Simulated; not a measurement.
The calculation used DFT PBE, scalar-relativistic, plane waves, PAW. All cells share a 420 eV cutoff and Γ-centred k meshes spaced at most about 0.3 Å⁻¹ (about 0.25 or finer for metals, 2π included). Spin is collinear in cells that carry moments; the others ran without spin or lost their moments.

Each guess is relaxed in cell and atoms at zero pressure, on a coarse mesh first where it starts far from rest and then on a converged one. The steps can't lower the symmetry of the start, but it can rise. Energies are static (0 K, no zero-point motion).

Two unrelaxed guesses for ScAl3F:

Guess 1.

Space group Pm-3m (No. 221). a = 3.989 Å, b = 3.989 Å, c = 3.989 Å, α = 90.00°, β = 90.00°, γ = 90.00°
| atom | site | symmetry | x | y | z |
| --- | --- | --- | --- | --- | --- |
| Sc | 1b | m-3m | 0.5000 | 0.5000 | 0.5000 |
| Al | 3d | 4/mm.m | 0.5000 | 0.0000 | 0.0000 |
| F | 1a | m-3m | 0.0000 | 0.0000 | 0.0000 |

Guess 2.

Space group P4/mmm (No. 123). a = 3.923 Å, b = 3.923 Å, c = 4.081 Å, α = 90.00°, β = 90.00°, γ = 90.00°
```
atom  site  symmetry       x       y       z
  Sc    1a     4/mmm  0.0000  0.0000  0.0000
  Al    1b     4/mmm  0.0000  0.0000  0.5000
  Al    2f      mmm. 0.5000  0.0000  0.0000
   F    1d     4/mmm  0.5000  0.5000  0.5000
```

Question: Do they relax into the same structure? If not, which is lower?

Answer: No. Guess 1 ends lower, by 1.27 eV/atom. Guess 1: Pm-3m at 12.7 Å³/atom → Pm-3m (antiperovskite type) at 17.0 Å³/atom; Guess 2: P4/mmm at 12.6 Å³/atom → Pm-3m (antiperovskite type) at 33.2 Å³/atom. The shortest distance is 2.20 Å (Al–F) in the end of guess 1 and 2.75 Å (Sc–Al) in the end of guess 2. End of guess 1. Conventional cell: a = 4.401 Å. Around Sc lie 12 Al at 3.11 Å; Al is surrounded by 2 F at 2.20 Å, 4 Sc at 3.11 Å and 8 Al at 3.11 Å; F is surrounded by 6 Al at 2.20 Å. End of guess 2. Conventional cell: a = 5.493 Å. Around Sc lie 6 Al at 2.75 Å; Al has 2 Sc at 2.75 Å, 4 F at 3.88 Å and 8 Al at 3.88 Å; around F lie 12 Al at 3.88 Å (long contacts).

Ends held by symmetry can be saddle points. A magnetic state wasn't ruled out in cells without spin, among them Pm-3m at 17.0 Å³/atom. Another magnetic order may lie lower.
